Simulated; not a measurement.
Two free-standing sheets computed with an electronic-structure code: MgF2 (2H monolayer, relaxed with r2SCAN, a = 2.937 Å); TiGe2N4 (MoSi2N4-type monolayer, relaxed with r2SCAN, a = 3.047 Å). These are one-electron levels of isolated sheets against the vacuum level; interface dipoles and quasiparticle corrections are left out. Simulated, non-magnetic, generated structures, which need not be known phases.

```csv
level,MgF2 valence top (eV),MgF2 conduction bottom (eV),TiGe2N4 valence top (eV),TiGe2N4 conduction bottom (eV)
PBE,-9.95,-3.89,-6.05,-5.24
r2SCAN,-10.49,-3.54,-6.37,-5.26
HSE06,-11.65,-3.37,-6.88,-5.03
PBE0,-12.07,-3.02,-7.25,-4.69
```

Problem. Work out the band offsets of the pair with HSE06.

Solution. Valence offset: -6.88 − (-11.65) = 4.77 eV, with TiGe2N4 on top. Conduction offset: |-3.37 − (-5.03)| = 1.66 eV, with TiGe2N4 lower.

Problem. Which type of alignment is that, and where do carriers collect?

Solution. Type I: both edges of TiGe2N4 lie inside the gap of MgF2, so electrons and holes collect in TiGe2N4. All levels in the table give this type.

Problem. What is the lattice mismatch?

Solution. (3.047 − 2.937)/2.937 = +3.7 %, so a stack forms a moiré pattern or strains both layers.

Problem. Do the edges of TiGe2N4 straddle the water redox levels at pH 0, −4.44 and −5.67 eV?

Solution. The conduction bottom, -5.03 eV, lies 0.59 eV below H⁺/H₂, and the valence top, -6.88 eV, 1.21 eV below O₂/H₂O: no.

The runs are scalar-relativistic, without spin-orbit coupling.

The meshes of the hybrids are coarse, so their gaps aren't converged to the digits shown.

Run times: 12 timed runs behind this (inputs of 3 to 7 atoms) took 5.3 s to 1.7 min of wall time each (median 34 s), on 2 to 4 threads of AMD EPYC 7R13 (Zen 3) or Arm Neoverse V2, plus one NVIDIA H100 GPU for 4 of the runs. For example: PBE band structure (2 runs), 5.3 to 5.7 s each on 2 to 4 threads; PBE0 single point (2 runs), 48 s to 1.7 min each on 2 to 4 threads, plus one NVIDIA H100 GPU for one of the runs. Each time covers all that its run computed. The hosts were shared, and the program was a development build.
